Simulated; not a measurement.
The cell is a computed one, relaxed with DFT PBE, scalar-relativistic, plane waves, PAW, from a structure search; it needn't be the ground state.

Space group P6_3mc (No. 186). a = 3.254 Å, b = 3.254 Å, c = 14.579 Å, α = 90.00°, β = 90.00°, γ = 120.00°
| atom | site | symmetry | x | y | z |
| --- | --- | --- | --- | --- | --- |
| W | 2b | 3m. | 0.6667 | 0.3333 | 0.7499 |
| Se | 2b | 3m. | 0.3333 | 0.6667 | 0.8675 |
| S | 2b | 3m. | 0.3333 | 0.6667 | 0.6446 |

Kinematic powder pattern with Cu Kα radiation (1.5418 Å), neutral-atom form factors and the Lorentz–polarisation factor, no thermal motion; peaks from 8° to 90° over 1 % of the strongest.

**Question.** What powder pattern does it give?

**Answer.** The strongest line lies at 12.14°.

| 2θ (°) | d (Å) | I (%) |
| --- | --- | --- |
| 12.14 | 7.289 | 100 |
| 24.42 | 3.645 | 2.4 |
| 31.76 | 2.818 | 17 |
| 32.36 | 2.766 | 11 |
| 34.12 | 2.628 | 13 |
| 36.88 | 2.438 | 46 |
| 37.00 | 2.430 | 3.7 |
| 40.47 | 2.229 | 1.1 |
| 44.73 | 2.026 | 36 |
| 49.54 | 1.840 | 2.5 |
| 50.05 | 1.822 | 5.3 |
| 54.81 | 1.675 | 5.9 |
| 56.58 | 1.627 | 13 |
| 58.10 | 1.588 | 11 |
| 60.50 | 1.530 | 4.5 |
| 62.52 | 1.486 | 1.4 |
| 63.85 | 1.458 | 2.2 |
| 66.35 | 1.409 | 2.0 |
| 66.59 | 1.404 | 1.1 |
| 66.70 | 1.402 | 1.6 |
| 67.74 | 1.383 | 1.8 |
| 69.47 | 1.353 | 7.3 |
| 69.54 | 1.352 | 3.6 |
| 73.08 | 1.295 | 2.3 |
| 74.85 | 1.268 | 7.8 |
| 78.88 | 1.214 | 8.5 |
| 80.00 | 1.199 | 3.1 |
| 82.70 | 1.167 | 1.9 |
| 87.52 | 1.115 | 1.7 |

No dispersion correction is applied, so the spacing and binding between layers, chains or molecules are poorly described. These runs have no spin–orbit coupling, which can matter for W.

One of the runs behind this, the PBE cell relaxation (6 atoms in its input), needed 92 s of wall time on one thread of Arm Neoverse V2, with a peak memory of 0.47 GiB. Command: `dft run input.yaml --threads 1 --pin off --max-ram 2560MiB --backend cpu --events-out ev --progress --plain --runs-dir out`. The host was shared, and the program was a development build.
